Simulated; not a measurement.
All numbers below come from an electronic-structure code, DFT PBE, scalar-relativistic, plane waves, PAW. Cutoff 420 eV, Γ-centred meshes of about 0.25 Å⁻¹ or finer for metals and 0.3 Å⁻¹ for insulators (2π included), Gaussian smearing. No spin polarisation.

This relaxed BiO₄ cell comes from a structure search over trial cells.

```cif
data_structure
_symmetry_space_group_name_H-M 'I4/mmm'
_symmetry_Int_Tables_number 139
_cell_length_a 4.2617
_cell_length_b 4.2617
_cell_length_c 7.7393
_cell_angle_alpha 90.000
_cell_angle_beta 90.000
_cell_angle_gamma 90.000
_cell_volume 140.56
loop_
_atom_site_label
_atom_site_type_symbol
_atom_site_symmetry_multiplicity
_atom_site_Wyckoff_symbol
_atom_site_fract_x
_atom_site_fract_y
_atom_site_fract_z
_atom_site_occupancy
Bi1 Bi 2 a 0.00000 0.00000 0.00000 1
O1 O 8 g 0.00000 0.50000 0.33921 1
```

**Question.** Is this structure dynamically stable?

**Answer.** As far as tested, yes. The phonons on a 2×2×2 q mesh of the computed 5-atom cell show no imaginary mode. (Phonon run: 10×10×10 k mesh, Gaussian smearing of 0.10 eV.) After random moves of the atoms it relaxes back. The optical modes at Γ run from 102 to 1006 cm⁻¹. Bi is surrounded by 8 O at 2.47 Å; O is surrounded by 1 O at 1.38 Å and 2 Bi at 2.47 Å.

Spin–orbit coupling, which can matter for Bi, is left out. An odd number of electrons in the primitive cell allows no gap without spin; a larger cell or a magnetic state could open one. The cell is a metal run without spin; a magnetic state may lie lower. Phonons of metals hang on the k mesh and the smearing.

Wall-clock times, where recorded: PBE cell relaxation (5 atoms), 36 s on one thread; PBE phonon run, 3.5 min on 3 threads. They ran on Intel Xeon 6975P-C (Granite Rapids). Launch command of the longer: `dft run input.yaml --threads 3 --pin off --max-ram 7680MiB --backend cpu --events-out ev --progress --plain --runs-dir out`. Each time covers all that its run computed. The hosts were shared, and the program was a development build.
